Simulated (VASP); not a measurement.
Write the native input for VASP 6.6.1 that does the following.

```yaml
Task: single point
Functional: PBE
Potentials_or_basis: VASP PAW PBE potentials, release 64 (Eu, F)
Cutoff: 520 eV
k_mesh: 6 × 6 × 6
Occupations: gaussian, width 0.05 eV
Spin: collinear spin, typed start
Starting_moments: "[7.0, 0.0, 0.0] μB"
Hubbard_terms: Eu f U = 8.0 eV, J = 0.5 eV
Dipole_correction: no
LDAUTYPE: 1
Hund's_J: 0.5
Further_INCAR_settings: ALGO = Normal; EDIFF = 1e-07; NBANDS = 26
```

The structure of EuF2 lies in POSCAR:

```
EuF2
1.0
    0.0000000000      2.8979990200      2.8979990200
    2.8979990200      0.0000000000      2.8979990200
    2.8979990200      2.8979990200      0.0000000000
Eu F
1 2
Direct
    0.0000000000      0.0000000000      0.0000000000
    0.2500000000      0.2500000000      0.2500000000
    0.7500000000      0.7500000000      0.7500000000
```

The cell was built by a generator and isn't the measured one.

One way to write it, as run:

INCAR

```
  PREC = Accurate
  ENCUT = 520
  EDIFF = 1E-7
  ISMEAR = 0
  SIGMA = 0.05
  LREAL = False
  LASPH = True
  NELM = 150
  ALGO = Normal
  ISIF = 2
  LWAVE = False
  LCHARG = False
  ISPIN = 2
  MAGMOM = 7 0 0
  LORBIT = 11
  LMAXMIX = 6
  LDAU = True
  LDAUTYPE = 1
  LDAUL = 3 -1
  LDAUU = 8 0
  LDAUJ = 0.5 0
  LDAUPRINT = 1
  GGA = PE
  NBANDS = 26
```

KPOINTS

```
Automatic mesh
0
Gamma
  6 6 6
```

Potentials or basis: VASP PAW PBE potentials, release 64 (Eu, F).

Command:

```bash
$ cat potpaw_PBE.64/Eu/POTCAR potpaw_PBE.64/F/POTCAR > POTCAR
$ mpirun -np 1 vasp_std > vasp.out
```

Results of the run:

| Item | Value |
| --- | --- |
| Pressure | 4.1 GPa |
| Band gap on the k mesh | 2.53 eV, indirect (least direct gap 2.58 eV) |
| Net moment | 7.00 μB per cell |
| Site moments | Eu +6.75; F -0.02 μB |
| Valence electrons inside the program's atomic spheres | Eu 14.94; F 6.11 |

Caveat: spin-orbit coupling is left out, which moves the levels of the heavy elements; a cell with one magnetic atom can't hold antiferromagnetic order, which such compounds often take.

Run time: 68 s on 1 thread of Intel(R) Xeon(R) Platinum 8488C (Sapphire Rapids) (shared host), peak memory 0.22 GiB.
